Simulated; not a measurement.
The elements of this relaxed trial crystal are hidden behind letters.

```
lattice vectors (Å)
   6.6644    0.0000    0.0000
  -3.3322    5.7716    0.0000
   0.0000    0.0000    5.1937
fractional positions
X 0.3333 0.6667 0.5000
X 0.6667 0.3333 0.5000
X 0.6635 0.0000 0.0000
X 0.0000 0.6635 0.0000
X 0.3365 0.3365 0.0000
X 0.0000 0.0000 0.5000
Z 0.3333 0.6667 0.0000
Z 0.6667 0.3333 0.0000
```

Level of theory: DFT PBE, scalar-relativistic, plane waves, PAW, and for the lanthanide a 4f-in-core norm-conserving potential. Settings of the last relaxation (8-atom cell): 690 eV, 6×6×6 k points, Gaussian smearing of 0.10 eV, no spin polarisation.

- Space group: P-62m (No. 189)
- Conventional cell: a = 6.664 Å, c = 5.194 Å
- Volume per atom: 24.97 Å³
- Density: 8.46 g/cm³
- Energy over the elements: −0.61 eV/atom
- Gap on the 6×6×6 mesh of the 8-atom cell: 0 eV (a metal)

Energies are uncorrected and count from the elements' standard states at the same level.

Question: X is a lanthanide and Z is a p-block element of period 2. Which elements are they?

Answer: X = Ho, Z = N, so the formula is Ho3N. Density times volume gives a mean mass of 8.46 × 24.97/1.6605 = 127.2 u per atom, and this set has 127.2 u. Around Ho on a site of symmetry -6 lie 2 N at 2.60 Å, 6 Ho at 3.41 Å and 6 Ho at 3.85 Å; around Ho on a site of symmetry m2m lie 2 N at 2.21 Å, 6 Ho at 3.41–3.43 Å and 6 Ho at 3.83–3.88 Å; N is surrounded by 3 Ho at 2.21 Å and 2 Ho at 2.60 Å; 1 more site not described. Other sets within the hints have nearly the same mass, so mass alone doesn't settle it; this one was computed.

Symmetry constrained the relaxation, so the result can be a saddle point. Another cell of the same search, in I4/mmm, lies 145 meV/atom lower, so this cell isn't the stable form at this level.

The lanthanide is trivalent by construction, without f bands, f moments or other valences. The reference runs of the other elements, and any phases without the lanthanide, used 420 eV, which shifts energies against them by under 10 meV/atom. The lanthanide's reference is the lowest of its hcp, dhcp and fcc cells.

Cost: 3 of the runs behind this (PBE cell relaxation; inputs of 4 to 8 atoms) took 2.8 to 5.1 min of wall time each, on one thread of Intel Xeon at 2.7 GHz. Launch command: `dft run input.yaml --threads 1 --pin off --max-ram 2816MiB --backend cpu --events-out ev --progress --plain --runs-dir out`. The hosts were shared, so the times are rough. The program was a development build.
